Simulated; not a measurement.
A relaxed cell of GeRh2 is given with its symmetry left out. The cell was found from a structure generator's guess, not taken from experiment.

Theory: DFT PBE, scalar-relativistic, plane waves, PAW. Cutoff 420 eV, Γ-centred mesh, Gaussian smearing, no spin polarisation.

```cif
data_structure
_symmetry_space_group_name_H-M 'P 1'
_symmetry_Int_Tables_number 1
_cell_length_a 2.8914
_cell_length_b 2.8914
_cell_length_c 6.0442
_cell_angle_alpha 90.000
_cell_angle_beta 90.000
_cell_angle_gamma 120.000
_cell_volume 43.76
loop_
_atom_site_label
_atom_site_type_symbol
_atom_site_fract_x
_atom_site_fract_y
_atom_site_fract_z
_atom_site_occupancy
Ge1 Ge 0.00000 0.00000 0.00000 1
Rh1 Rh 0.33333 0.66667 0.69060 1
Rh2 Rh 0.66667 0.33333 0.30940 1
```

Energies over the elements count from the elements' standard structures at the same level, with no fitted energy shifts.

**Question.** What space group does it have?

**Answer.** P-3m1 (No. 164), the cadmium iodide type. Conventional cell: a = 2.891 Å, c = 6.044 Å. Around Ge lie 6 Rh at 2.51 Å and 6 Ge at 2.89 Å; around Rh lie 3 Ge at 2.51 Å and 9 Rh at 2.85–2.89 Å.

**Question.** What is its formation energy per atom?

**Answer.** −0.21 eV/atom. It lies below the elements, which doesn't yet make it stable against other compounds or structures.

**Question.** Is it a metal?

**Answer.** Yes, bands cross the Fermi level on the 18×18×8 mesh.

**Question.** From what recipe could a structure generator have reached it?

**Answer.** One such recipe: ordered superstructure of fcc (P-3m1, No. 164). Other recipes can lead to the same cell.

The last run used an 18×18×8 mesh (in the run's order of axes) for its 3-atom cell and Gaussian smearing of 0.10 eV. A structure relaxed within its symmetry needn't be a true minimum.

Wall time of the runs with 3 atoms in the input, where recorded: PBE single point (2 runs), 1.8 to 6.3 s each; PBE cell relaxation (2 runs), 16 to 70 s each. They ran on one thread of Arm Neoverse V2. Launch command: `dft run input.yaml --threads 1 --pin off --max-ram 2560MiB --backend cpu --events-out ev --progress --plain --runs-dir out`. The times give a sense of scale, and aren't a controlled comparison. The hosts were shared, so the times are rough. The program was a development build.
